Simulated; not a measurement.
System: SrO (rock salt type), 2 atoms in the cell.

```
Sr O
1.0
     0.00000    2.60000    2.60000
     2.60000    0.00000    2.60000
     2.60000    2.60000    0.00000
Sr O
1 1
Direct
  0.00000 0.00000 0.00000
  0.50000 0.50000 0.50000
```

Computed with r²SCAN, all-electron LAPW, point nucleus.

k-mesh 6×6×6 Γ-centred; Fermi–Dirac smearing of 0.02 eV; no spin polarisation.

(1) How large is the gap on this mesh, is it direct, and where do the band edges lie (fractions of the reciprocal vectors of this cell)?

(2) List the levels near the gap at (0.000, 0.000, 0.000), (0.000, 0.000, -0.500), (0.000, 0.167, -0.167), (0.000, 0.333, 0.333), (0.000, -0.500, -0.500), in eV from the top of the valence band (v1 is the highest filled band, c1 the lowest empty one).

## Answers

(1) 3.81 eV, indirect from (0.000, 0.000, 0.000) to (0.000, -0.500, -0.500); the smallest direct gap is 3.90 eV.

(2) 
```
                      k      v4     v3     v2     v1    c1    c2     c3
  (0.000, 0.000, 0.000)  -14.52   0.00   0.00   0.00  4.42  6.76   6.76
 (0.000, 0.000, -0.500)  -13.57  -2.03  -1.04  -1.04  7.00  8.76   9.35
 (0.000, 0.167, -0.167)  -13.91  -1.29  -0.74  -0.24  6.24  6.59   7.69
  (0.000, 0.333, 0.333)  -14.48  -1.07  -0.14  -0.14  4.31  7.30  10.19
(0.000, -0.500, -0.500)  -14.85  -0.46  -0.10  -0.10  3.81  8.31  10.75
```

A gap read on the mesh is an upper bound of this method's gap, since the mesh can miss a band edge. Spin–orbit coupling is left out; with heavy elements it can shift the gap and split levels by tenths of an eV. Semilocal functionals give gaps that mostly lie well below measured ones.
